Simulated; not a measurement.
This guess for TaTi5N6 is about to be relaxed.

```
Ti Ta N
1.0
     3.28058    0.00000    0.00000
     0.00000    3.28058    0.00000
     0.00000    0.00000   13.91830
Ti Ta N
5 1 6
Direct
  0.00000 0.00000 0.00000
  0.50000 0.50000 0.16667
  0.00000 0.00000 0.33333
  0.00000 0.00000 0.66667
  0.50000 0.50000 0.83333
  0.50000 0.50000 0.50000
  0.00000 0.00000 0.16667
  0.50000 0.50000 0.33333
  0.00000 0.00000 0.50000
  0.50000 0.50000 0.66667
  0.00000 0.00000 0.83333
  0.50000 0.50000 0.00000
```

All numbers below come from DFT PBE, scalar-relativistic, plane waves, PAW. Cutoff 420 eV, Gaussian smearing, Γ-centred meshes. Cell and atoms relax first on a coarse mesh and then on a finer one. In between, the cell is made exact in the group found at 0.06 Å. In metals the finer mesh still leaves noise of several meV/atom or more. The steps can't lower the symmetry of their start. Collinear spin, starting moments Ti 1.0 (×5) μB; they died out on the coarse mesh, so the last step has no spin.

A guess keeps its type if space group and coordination stay and the shape of the cell changes little (axis ratios within about 15 %, angles within 6°); the volume may change.

Problem. Does this structure survive the relaxation?

Solution. It keeps its type. The symmetry stays P4/mmm (No. 123). The volume per atom shrinks by 21.4 %, from 12.5 to 9.8 Å³. The shortest distance goes from 2.32 Å (Ta–N and Ti–N) to 2.08 Å (Ti–N). The ratio c/a of the conventional cell changes by a factor of 1.00. Counting neighbours within 15 % of an atom's shortest distance, the start has N 6, Ta 6, Ti 6 and the end N 6, Ta 6, Ti 6.

The zero of energy is the elements' standard structures at the same level (N₂ as a molecule); no fitted shifts are applied.

Problem. At what energy does it end?

Solution. −1.58 eV/atom. It lies below the elements, which doesn't yet make it stable against other compounds or structures.

The last run used a 12×12×4 mesh (in the run's order of axes) for its 12-atom cell and Gaussian smearing of 0.10 eV. These runs have no spin–orbit coupling, which can matter for Ta. A structure relaxed within its symmetry needn't be a true minimum.

Wall time of the runs with 12 atoms in the input, where recorded: PBE single point, 92 s; PBE cell relaxation (2 runs), 6.2 to 8.5 min each. They ran on one thread of Intel Xeon at 2.5 GHz (Skylake/Cascade Lake). Launch command: `dft run input.yaml --threads 1 --pin off --max-ram 2560MiB --backend cpu --events-out ev --progress --plain --runs-dir out`. This isn't a like-for-like benchmark. The hosts were shared with other jobs. The program was a development build.
